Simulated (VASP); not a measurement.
# Sn: convergence, optical spectrum of independent particles

Sn, I4_1/amd (no. 141), 2 atoms in the cell. PBE, independent-particle dielectric function; PAW potentials Sn_d (PBE set). VASP 6.6.1.

Wanted: intraband plasma frequency within 3 %; spectrum broadened by 0.3 eV (imaginary part of ε) within 12 %.

POSCAR:
```
Sn
1.0
   -2.9401404553      2.9401404553      1.5993019889
    2.9401404553     -2.9401404553      1.5993019889
    2.9401404553      2.9401404553     -1.5993019889
Sn
2
Direct
    0.0000000000      0.0000000000      0.0000000000
    0.7500000000      0.2500000000      0.5000000000
```

The series start from Bands in all (NBANDS): 26; Plane-wave cutoff (eV): 280; k mesh: 14 × 14 × 14; Occupations (ISMEAR): 0. Each series keeps the choices made before it, and each single choice may use up half of a tolerance. Times cover all steps of a run.

## Bands in all (NBANDS)

| Bands in all (NBANDS) | Intraband plasma frequency (eV) | Spectrum broadened by 0.3 eV (imaginary part of ε), largest deviation against the largest value | Time (s) |
|---|---|---|---|
| 18 | 9.244 | 0.62 % | 36 |
| 22 | 9.244 | 0.0021 % | 42 |
| 26 | 9.244 | 0.0021 % | 49 |
| 32 | 9.244 | 0 % | 58 |
| 44 (reference) | 9.244 | 0 % | 75 |

Chosen: 18, the loosest value from which every tighter one stays within half of the tolerance.

## Plane-wave cutoff (eV)

| Plane-wave cutoff (eV) | Intraband plasma frequency (eV) | Spectrum broadened by 0.3 eV (imaginary part of ε), largest deviation against the largest value | Time (s) |
|---|---|---|---|
| 170 | 9.262 | 5.1 % | 27 |
| 210 | 9.249 | 0.71 % | 32 |
| 240 | 9.244 | 0.036 % | 32 |
| 280 | 9.244 | 0.086 % | 36 |
| 340 (reference) | 9.245 | 0 % | 56 |

Chosen: 170.

## k mesh

| k mesh | Intraband plasma frequency (eV) | Spectrum broadened by 0.3 eV (imaginary part of ε), largest deviation against the largest value | Time (s) |
|---|---|---|---|
| 8 × 8 × 8 | 10.05 | 10 % | 16 |
| 11 × 11 × 11 | 8.695 | 7.6 % | 19 |
| 14 × 14 × 14 | 9.262 | 1 % | 27 |
| 19 × 19 × 19 (reference) | 9.043 | 0 % | 43 |

Chosen: 19 × 19 × 19; the next looser run is off by more than half of the tolerance, so convergence isn't shown beyond this value.

## Occupations (ISMEAR)

| Occupations (ISMEAR) | Intraband plasma frequency (eV) | Spectrum broadened by 0.3 eV (imaginary part of ε), largest deviation against the largest value | Time (s) |
|---|---|---|---|
| 0 | 9.043 | 0 % | 43 |
| -1 | 9.095 | 22 % | 37 |
| 1 | 9.008 | 5.3 % | 42 |

Chosen: 0; no other choice that stays within half of the tolerance saves 30 % of the time.

## All choices together

| Input | Intraband plasma frequency (eV) | Spectrum broadened by 0.3 eV (imaginary part of ε), largest deviation against the largest value |
|---|---|---|
| ground-state mesh, default bands (naive) | 8.416 | 47 % |
| chosen settings | 9.043 | 4.9 % |
| reference settings throughout | 9.027 | 0 % |

The chosen settings stay within the tolerance of the reference run, but the reference itself isn't shown to be converged in: k mesh.

## The input

INCAR.step1:
```
PREC     = Accurate       # precision mode
ENCUT    = 170            # plane-wave cutoff, eV
ISMEAR   = 1              # smearing method
SIGMA    = 0.1            # smearing width, eV
EDIFF    = 1E-7           # SCF threshold, eV
LASPH    = True           # aspherical terms in the spheres
KPAR     = 4            
LWAVE    = False          # write WAVECAR
LCHARG   = True           # write CHGCAR
LMAXMIX  = 4              # l up to which the mixer works
```

INCAR.step2:
```
PREC     = Accurate       # precision mode
ENCUT    = 170            # plane-wave cutoff, eV
ISMEAR   = 0              # smearing method
SIGMA    = 0.3            # smearing width, eV
EDIFF    = 1E-6           # SCF threshold, eV
LASPH    = True           # aspherical terms in the spheres
KPAR     = 4            
LWAVE    = False          # write WAVECAR
LCHARG   = False          # write CHGCAR
LMAXMIX  = 4              # l up to which the mixer works
ICHARG   = 11             # starting density
LOPTICS  = True           # frequency-dependent dielectric function
NBANDS   = 18             # bands
NEDOS    = 3000           # points of the DOS
OMEGAMAX = 30           
CSHIFT   = 0.1           
```

KPOINTS.step1:
```
k-points
0
Gamma
  9 9 9
```

KPOINTS.step2:
```
Automatic mesh
0
Gamma
  19 19 19
  0 0 0
```

Commands (each step's output is kept before the next begins):
```
cat potpaw_PBE.64/Sn_d/POTCAR > POTCAR
cp INCAR.step1 INCAR
cp KPOINTS.step1 KPOINTS
mpirun -np 4 vasp_std > vasp.out
cp INCAR.step2 INCAR
cp KPOINTS.step2 KPOINTS
mpirun -np 4 vasp_std > vasp.out
```

Limits: Spin-orbit coupling is left out, which can matter with atoms this heavy; spectra are compared up to 10 eV; the smearing width was kept fixed.

The chosen input took VASP 6.6.1 43 s on 4 cores (Intel Xeon Platinum 8259CL @ 2.50GHz (Skylake/Cascade Lake)), a shared host.

## An input that fails: LPEAD on a metal

It runs to its end, but against the unchanged starting input it is off by 100 % in the intraband plasma frequency, 100 % in the spectrum broadened by 0.3 eV (imaginary part of ε).

k mesh: 14 × 14 × 14 becomes 8 × 8 × 8.

Changes against the starting input:
```
(step 2)
+ LPEAD = True
```
